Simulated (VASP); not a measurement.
Set up this calculation in VASP 6.6.1, as the native input.

| Quantity | Value |
| --- | --- |
| Task | single point |
| Functional | PBE |
| Dispersion | D3(BJ) |
| Potentials or basis | VASP PAW PBE potentials, release 64 (Al, N) |
| Cutoff | 520 eV |
| k mesh | 9 × 9 × 1 |
| Occupations | gaussian, width 0.1 eV |
| Spin | no spin polarisation |
| Dipole correction | yes |
| Further INCAR settings | ALGO = Normal; EDIFF = 1e-07; NBANDS = 11 |

The structure of AlN lies in POSCAR:

```
AlN
1.0
    3.1214342214      0.0000000000      0.0000000000
   -1.5607171107      2.7032413320      0.0000000000
    0.0000000000      0.0000000000     28.0000000000
Al N
1 1
Direct
    0.3333333333      0.6666666667      0.5000004069
    0.6666666667      0.3333333333      0.4999995931
```

The cell was built by a generator and needn't be a form met in nature.

These files were run (other wordings do the same):

INCAR

```
SYSTEM = AlN
  PREC = Accurate
  ENCUT = 520
  EDIFF = 1E-7
  ISMEAR = 0
  SIGMA = 0.1
  LREAL = .FALSE.
  LASPH = .TRUE.
  NELM = 60
  ALGO = Normal
  ISIF = 2
  LWAVE = .FALSE.
  LCHARG = .FALSE.
  LDIPOL = .TRUE.
  IDIPOL = 3
  DIPOL = 0.5 0.5 0.500
  GGA = PE
  IVDW = 12
  NBANDS = 11
```

KPOINTS

```
Automatic mesh
0
G
  9 9 1
  0 0 0
```

Potentials or basis: VASP PAW PBE potentials, release 64 (Al, N).

Run with:

```bash
$ cat potpaw_PBE.64/Al/POTCAR potpaw_PBE.64/N/POTCAR > POTCAR
$ mpirun -np 1 vasp_std > vasp.out
```

Results of the run:

```
Band gap on the k mesh     : 2.92 eV, indirect (least direct gap 3.63 eV)
Dispersion energy per atom : -0.092 eV
```

It took 35 s on 1 thread of Intel(R) Xeon(R) Platinum 8488C (Sapphire Rapids) (shared host), peak memory 0.34 GiB.
